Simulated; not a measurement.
An ordered 8-atom cell of In₄BiN₃ on the zincblende lattice (P-43m): a band-structure calculation in a PAW code (PBE). The cell was relaxed beforehand with r2SCAN.

```yaml
crystal:
  lattice:
    - [5.4318147337, 0.0, 0.0]
    - [0.0, 5.4318147337, 0.0]
    - [0.0, 0.0, 5.4318147337]
  atoms:
    - { symbol: "N", position: [0.5, 0.0, 0.0] }
    - { symbol: In, position: [0.2148573603, 0.7851426397, 0.7851426397] }
    - { symbol: "N", position: [0.0, 0.5, 0.0] }
    - { symbol: In, position: [0.7851426397, 0.2148573603, 0.7851426397] }
    - { symbol: "N", position: [0.0, 0.0, 0.5] }
    - { symbol: In, position: [0.7851426397, 0.7851426397, 0.2148573603] }
    - { symbol: Bi, position: [0.5, 0.5, 0.5] }
    - { symbol: In, position: [0.2148573603, 0.2148573603, 0.2148573603] }
kpoints:
  mp_grid: { grid: [6, 6, 6] }
  band_path:
    path:
      - [[0.0, 0.0, 0.0], [-2.463730556389e-51, 0.5, -3.191082602991e-34], [0.5, 0.5, -5.791223983205e-34], [0.0, 0.0, 0.0], [0.5, 0.5, 0.5], [-2.463730556389e-51, 0.5, -3.191082602991e-34]]
      - [[0.5, 0.5, 0.5], [0.5, 0.5, -5.791223983205e-34]]
    npoints: 10
hamiltonian:
  xc: pbe
scf:
  occupations: { method: fermi_dirac, width: 0.02 }
  n_extra_bands: 6
output:
  forces: true
  stress: true
  eigenvalues: true
```

In the abridged output below, numbers in square brackets stand for lines, or ends of lines, that were taken out.
```
scf.n_extra_bands = 6 over 41 filled bands (N_el = 82.0): the run solves 47 bands
Functional definition: PBE
Crystal: 8 atoms, lattice volume = 160.264 Å³
Basis set: ecut = 420 eV, 3119 PW (Γ)
Symmetry: 24 space group operations
Space group: P-43m (ITA 215)
k-points: 20 of 216 (time reversal used)
preconditioner: auto → LDOS  [metal: Δε(μ)=0.029 eV  σ=0.020 eV  ℏωp=26.6 eV  β→1.0]
SCF 1 converged in 7 iterations: F = -35936.154674 eV  dr2 = 6.47e-8
Free energy (F): -35936.154674 eV
Internal energy: -35936.150923 eV  (E = F + TS)
E sigma→0 (E₀):  -35936.152798 eV
Entropy (-TS):   -0.003751 eV (-0.469 meV/atom)
Fermi energy:    9.230665 eV
--- Forces (eV/Å), atoms counted from 1 ---
[1]
--- Stress (GPa, compression-positive) ---
[2]
--- Band table (eV; the first three rows and the last of 20) ---
  k-point 0: bands = […, 6.7921, 6.7921, 6.7921, 6.7996, 9.4159, 9.4159, 9.4159, 11.3853, 11.6729, 11.6729, …]
  k-point 1: bands = […, 6.6983, 6.9469, 6.9469, 7.3852, 9.0557, 9.2560, 9.2560, 11.6464, 11.9996, 12.2292, …]
  k-point 2: bands = […, 6.5266, 7.0874, 7.1771, 7.1771, 8.9120, 8.9120, 9.2920, 11.7296, 12.8166, 12.9450, …]
  k-point 19: bands = […, 7.9293, 7.9293, 7.9293, 9.2257, 9.2257, 9.2257, 10.0721, 10.0721, 10.0721, 12.2060, …]
```

Task: Fill in the blanks. They hold the stress, the forces.

Result:
```
[1]
  atom   1  N       0.00000      0.00000      0.00000
  atom   2  In    -0.07434      0.07434      0.07434
  atom   3  N       0.00000      0.00000      0.00000
  atom   4  In      0.07434    -0.07434      0.07434
  atom   5  N       0.00000      0.00000      0.00000
  atom   6  In      0.07434      0.07434    -0.07434
  atom   7  Bi      0.00000      0.00000      0.00000
  atom   8  In    -0.07434    -0.07434    -0.07434
[2]
        3.073197       0.000000       0.000000
        0.000000       3.073197       0.000000
        0.000000       0.000000       3.073197
  P = ⅓ Tr σ = 3.0732 GPa (30.732 kbar)
```

Levels along the path, in eV from the valence top (v1 is the last filled band, c1 the first empty one):

| point | distance (1/Å) | v3 | v2 | v1 | c1 | c2 | c3 |
| --- | --- | --- | --- | --- | --- | --- | --- |
| Γ | 0.00 | -2.62 | 0.00 | 0.00 | 0.00 | 1.97 | 2.26 |
| · | 0.29 | -2.05 | -0.36 | -0.33 | -0.33 | 2.31 | 2.95 |
| X | 0.58 | -2.09 | -0.71 | -0.71 | 0.26 | 2.20 | 4.06 |
| · | 0.87 | -1.76 | -1.02 | -0.61 | 0.76 | 2.44 | 3.28 |
| M | 1.16 | -1.49 | -0.63 | -0.63 | 1.50 | 2.54 | 2.54 |
| · | 1.57 | -1.97 | -0.78 | -0.26 | -0.04 | 2.79 | 3.21 |
| Γ | 1.97 | -2.62 | 0.00 | 0.00 | 0.00 | 1.97 | 2.26 |
| · | 2.48 | -2.09 | -0.33 | -0.33 | 0.04 | 2.68 | 2.68 |
| R | 2.98 | -0.19 | -0.19 | -0.19 | 0.66 | 0.66 | 0.66 |
| · | 3.39 | -1.36 | -0.94 | -0.42 | 0.86 | 1.93 | 2.43 |
| X | 3.79 | -2.09 | -0.71 | -0.71 | 0.26 | 2.20 | 4.06 |
| R | 3.79 | -0.19 | -0.19 | -0.19 | 0.66 | 0.66 | 0.66 |
| · | 4.03 | -0.79 | -0.47 | -0.47 | 1.01 | 1.39 | 1.39 |
| · | 4.31 | -1.49 | -0.62 | -0.62 | 1.48 | 2.49 | 2.49 |
| M | 4.37 | -1.49 | -0.63 | -0.63 | 1.50 | 2.54 | 2.54 |

Command: `dft run input.yaml --threads 2 --pin off --max-ram 20275MiB --backend cpu --events-out ev --progress --plain --runs-dir out`. Wall time 14 s on 2 threads of AMD EPYC 7R13 Processor (Zen 3), on a shared host, load about 1.1 per core; peak host memory 0.76 GiB.

(Calculated; spin-unpolarised; the phase may be known or hypothetical.)

The runs are scalar-relativistic, without spin-orbit coupling.

Where bands overlap, v1 and c1 are numbered by the electron count and aren't everywhere filled or empty.
